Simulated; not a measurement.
All numbers below come from DFT PBE, scalar-relativistic, plane waves, PAW. All cells share a 420 eV cutoff and Γ-centred k meshes spaced at most about 0.3 Å⁻¹ (about 0.25 or finer for metals, 2π included). No spin polarisation.

All energies are static (0 K, no zero-point motion).

Task: Order these relaxed structures of Ge2Sb2Te by energy, lowest first, with the energy over the lowest of them.
A.

```xyz
5
Lattice="-2.1160 2.1160 7.5122 2.1160 -2.1160 7.5122 2.1160 2.1160 -7.5122" Properties=species:S:1:pos:R:3 pbc="T T T"
Ge    0.0000    0.0000    8.8673
Ge    0.0000    0.0000    6.1570
Sb    2.1160    0.0000    3.7561
Sb    0.0000    2.1160    3.7561
Te    0.0000    0.0000    0.0000
```

B.

```xyz
5
Lattice="5.2396 0.0000 0.0000 -2.6198 4.5376 0.0000 0.0000 0.0000 5.8539" Properties=species:S:1:pos:R:3 pbc="T T T"
Ge    0.0000    3.0251    2.9270
Ge    2.6198    1.5125    2.9270
Sb    0.0000    3.0251    0.0000
Sb    2.6198    1.5125    0.0000
Te    0.0000    0.0000    2.9270
```

Result: B (0 meV/atom), A (63 meV/atom). Forms: B P6/mmm; A I4/mmm. Counting all near atoms (for each partner element, those within 1.25 times its shortest distance or 1.15 times the sum of covalent radii, where it is the nearest in units of that sum or under 1.3; a plus sign parts groups by distance over the sum of covalent radii; the shortest distance is added where it exceeds 1.18 times the sum of covalent radii): B has Ge 8, Sb 5, Te 6; A has Ge 9, Sb 4+4, Te 8 from 3.3 Å. B and A both hold Sb–Sb nets. Both come from invented guesses. The lowest form computed isn't among them: it has space group Cmc2_1 (No. 36), 31.5 Å³/atom and lies 119 meV/atom below the best shown. Even the lowest of the cells shown lies +0.19 eV/atom against the elements.

Spin–orbit coupling, which can matter for Sb and Te, is left out. Cells relaxed within their symmetry can be saddle points. Some structure types and database cells were kept out of the candidates from the start, so a known form may be missing.
